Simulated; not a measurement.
Theory: DFT PBE, scalar-relativistic, plane waves, PAW. Settings: cutoff 420 eV, Γ-centred meshes spaced at most about 0.3 Å⁻¹, and about 0.25 Å⁻¹ or finer for metals (2π included), Gaussian smearing. No spin polarisation in the final relaxations.

Temperature and zero-point effects are left out. All come from trial cells, and lower structures may exist.

Question: Order these relaxed structures of Be3ZnO by energy, lowest first, with the energy over the lowest of them.
A.

```
Be Zn O
1.0
     3.57793    0.00000    0.00000
     0.00000    3.57793    0.00000
     0.00000    0.00000    3.57793
Be Zn O
3 1 1
Direct
  0.00000 0.50000 0.50000
  0.50000 0.50000 0.00000
  0.50000 0.00000 0.50000
  0.00000 0.00000 0.00000
  0.50000 0.50000 0.50000
```

B.

```
Be Zn O
1.0
     4.70012   -1.28154    0.00000
     4.70012    1.28154    0.00000
    -2.12950    0.00000    3.93579
Be Zn O
3 1 1
Direct
  0.11272 0.11272 0.29795
  0.34370 0.34370 0.84220
  0.62636 0.62636 0.77734
  0.86846 0.86846 0.37146
  0.54964 0.54964 0.04439
```

C.

```
Be Zn O
1.0
     4.68817    0.00000    0.00000
    -2.34408    4.06007    0.00000
     0.00000    0.00000    2.53847
Be Zn O
3 1 1
Direct
  0.83077 0.16923 0.00000
  0.83077 0.66155 0.00000
  0.33845 0.16923 0.00000
  0.33333 0.66667 0.00000
  0.00000 0.00000 0.50000
```

D.

```
Be Zn O
1.0
     2.49671    1.44148    2.57148
    -2.49671    1.44148    2.57148
     0.00000   -2.88296    2.57148
Be Zn O
3 1 1
Cartesian
  0.0000 -1.5485 4.4620
  1.3411 0.7743 4.4620
  -1.3411 0.7743 4.4620
  0.0000 0.0000 7.5354
  0.0000 0.0000 4.5471
```

Answer: B (0 meV/atom), D (207 meV/atom), C (347 meV/atom), A (373 meV/atom). Forms: B Cm; D R3m; C P-6m2; A antiperovskite type, Pm-3m. Counting Be or Zn atoms around O (for each partner element, those within 1.25 times its shortest distance or 1.15 times the sum of covalent radii, where it is the nearest in units of that sum or under 1.3): B has O 4; D has O 3; C has O 6; A has O 6.

Cells relaxed within their symmetry can be saddle points. The Cm cell of Be3ZnO came from shaking the P-6m2 one. Some types were kept out of the candidates beforehand, so the set may lack a known form.

Cost: 4 of the runs behind this (PBE cell relaxation; inputs of 5 atoms) needed 12 s to 3.5 min of wall time each, on one thread of Intel Xeon at 2.7 GHz. Launch command: `dft run input.yaml --threads 1 --pin off --max-ram 2560MiB --backend cpu --events-out ev --progress --plain --runs-dir out`. The hosts were shared with other jobs. The program was a development build.
